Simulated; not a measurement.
Level of theory: DFT PBE, scalar-relativistic, plane waves, PAW. All cells share a 420 eV cutoff and Γ-centred k meshes spaced at most about 0.3 Å⁻¹ (about 0.25 or finer for metals, 2π included). No spin polarisation.

Temperature and zero-point effects are left out.

Two relaxed structures of TlO2:

A.

```
Tl O
1.0
     3.76070    0.00000    0.00000
    -1.88035    3.25687    0.00000
     0.00000    0.00000    3.26588
Tl O
1 2
Direct
  0.00000 0.00000 0.00000
  0.33333 0.66667 0.50000
  0.66667 0.33333 0.50000
```

B.

```
Tl O
1.0
     0.00000    2.73399    2.73399
     2.73399    0.00000    2.73399
     2.73399    2.73399    0.00000
Tl O
1 2
Direct
  0.75000 0.75000 0.75000
  0.50000 0.50000 0.50000
  0.25000 0.25000 0.25000
```

Task: Which is lower in energy, and by how much?

Result: B is lower, by 107 meV/atom. A has the AlB2 type, space group P6/mmm (No. 191), 13.3 Å³/atom and no gap on its mesh; B has space group F-43m (No. 216), 13.6 Å³/atom and no gap. Counting O atoms around Tl (those within 1.25 times the shortest such distance or 1.15 times the sum of covalent radii; a plus sign parts nearer from farther groups; the shortest distance is added where it is long for a bond), A has Tl 12 from 2.7 Å and B has Tl 4+6. Even the lower one lies +0.44 eV/atom against the reference forms of the elements (uncorrected), so neither is stable at this level. In A, around Tl lie 12 O at 2.72 Å; around O lie 3 O at 2.17 Å and 6 Tl at 2.72 Å. In B, around Tl lie 4 O at 2.37 Å and 6 O at 2.73 Å; around O on its first site lie 4 Tl at 2.37 Å and 4 O at 2.37 Å; around O on its second site lie 4 O at 2.37 Å and 6 Tl at 2.73 Å. Both come from invented guesses. The lowest form computed isn't among them: it has space group Pmmm (No. 47), 21.8 Å³/atom and lies 0.56 eV/atom below the best shown.

These runs have no spin–orbit coupling, which can matter for Tl. In P6/mmm, F-43m an odd number of electrons in the primitive cell allows no gap without spin; a larger cell or a magnetic state could open one. A magnetic state wasn't ruled out in cells without spin, among them P6/mmm, F-43m. Cells relaxed within their symmetry can be saddle points. Some candidate types were left out of the draw beforehand, so a known form may be missing.
